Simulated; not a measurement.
# TlBr: all-electron results

```xyz
2
Lattice="0.0000 3.3874 3.3874 3.3874 0.0000 3.3874 3.3874 3.3874 0.0000" Properties=species:S:1:pos:R:3 pbc="T T T"
Tl    0.0000    0.0000    0.0000
Br    3.3874    3.3874    3.3874
```

Atoms are numbered in the order listed.

The structure comes from a relaxation in the same program, started in the rocksalt type, and has space group Fm-3m. Whether it is a known phase or the ground state wasn't checked.

No spin–orbit coupling, which matters for the heavy atoms here.

Methods: DFT, PBE, all-electron LAPW, scalar-relativistic; DFT, PBE, PAW with the program's default frozen-core files, scalar-relativistic.

For LAPW: a Γ-centred 12×12×12 k mesh, Fermi–Dirac smearing of 0.05 eV, basis error target 1 meV/atom, no spin polarisation. PAW takes a cutoff of 420 eV at this cell. The runs share mesh, smearing and spin set-up. Values come from LAPW unless marked.

```yaml
Pressure_at_this_cell: 0.0 kbar
Volume_per_atom: 38.87 Å³
```

**Question.** Bader charges (from the PAW run): what does the calculation give?

**Answer.** Tl1 +0.66, Br2 -0.66 e.

**Question.** Predict this quantity. Löwdin charges (with 0.02 e of the cell spilling out of the atomic basis, so their sizes and signs hang on that basis).

**Answer.** Tl1 0.25, Br2 -0.24 e.

**Question.** Band gap: what does the calculation give?

**Answer.** 2.30 eV, direct at L (0.5, 0.5, 0.5).

Of two timed runs behind this (inputs of 2 atoms), the shorter needed 14 s of wall time and the longer 21 s, on one thread (processor not recorded). Launch command: `dft run input.yaml --threads 1 --pin off --max-ram 2048MiB --backend cpu --events-out ev --progress --plain --runs-dir out`. The program was a development build.
